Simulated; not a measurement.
The system is C.

```xyz
1
Lattice="4.2552 0.0000 0.0000 0.0000 4.2552 0.0000 0.0000 0.0000 1.2823" Properties=species:S:1:pos:R:3 pbc="T T T"
C     2.1276    2.1276    0.6411
```

The cell was built by a generator and needn't be a form met in nature.

- Program: an electronic-structure code
- Task: relaxation of cell and atoms
- Functional: PBE
- Dispersion: D4
- Potentials or basis: built-in PAW
- Cutoff: 420 eV (not typed: the program's choice for these potentials)
- k mesh: 6 × 6 × 20
- Occupations: fermi-dirac, width 0.05 eV
- Spin: no spin polarisation

At the start: volume 23.22 Å³/atom.

Q: How do energy, volume and symmetry change on relaxing?

A: It ends after 14 steps and the volume is 13.77 Å³/atom (-40.7 %); space group P4/mmm (No. 123, to 0.05 Å).

The path:
```
step  energy change (eV)  largest force (eV/Å)  volume (Å³)
   1              0.0000                0.0000        23.22
   2             -0.0056                0.0000        22.48
   3             -0.0228                0.0000        20.31
   4             -0.0414                0.0000        18.24
   5             -0.0602                0.0000        16.27
   6             -0.0736                0.0000        14.42
   7             -0.0741                0.0000        14.28
   8             -0.0746                0.0000        14.13
   9             -0.0715                0.0000        14.13
  10             -0.0728                0.0000        13.75
  11             -0.0727                0.0000        13.82
  12             -0.0719                0.0000        13.82
  13             -0.0721                0.0000        13.77
  14             -0.0720                0.0000        13.77
```

Final structure:
```xyz
1
Lattice="3.2773 0.0000 0.0000 0.0000 3.2773 0.0000 0.0000 0.0000 1.2819" Properties=species:S:1:pos:R:3 pbc="T T T"
C     1.6386    1.6386    0.6409
```

Caveat: the volume moved by over 15 %; the plane-wave basis is chosen anew once the cell has moved, so the energies of steps on either side of that aren't comparable; the pressure holds a Pulay correction of +0.4 GPa for the finite cutoff; pairwise dispersion overbinds metals, which lowers pressure and volume.

The PBE+D4 cell relaxation behind this took 12 s of wall time on 2 threads of Arm Neoverse V1, with a peak memory of 0.27 GiB. Command: `dft run input.yaml --threads 2 --pin off --max-ram 5632MiB --backend cpu --events-out ev --progress --plain --runs-dir out`. The host was shared with other jobs. The program was a development build.
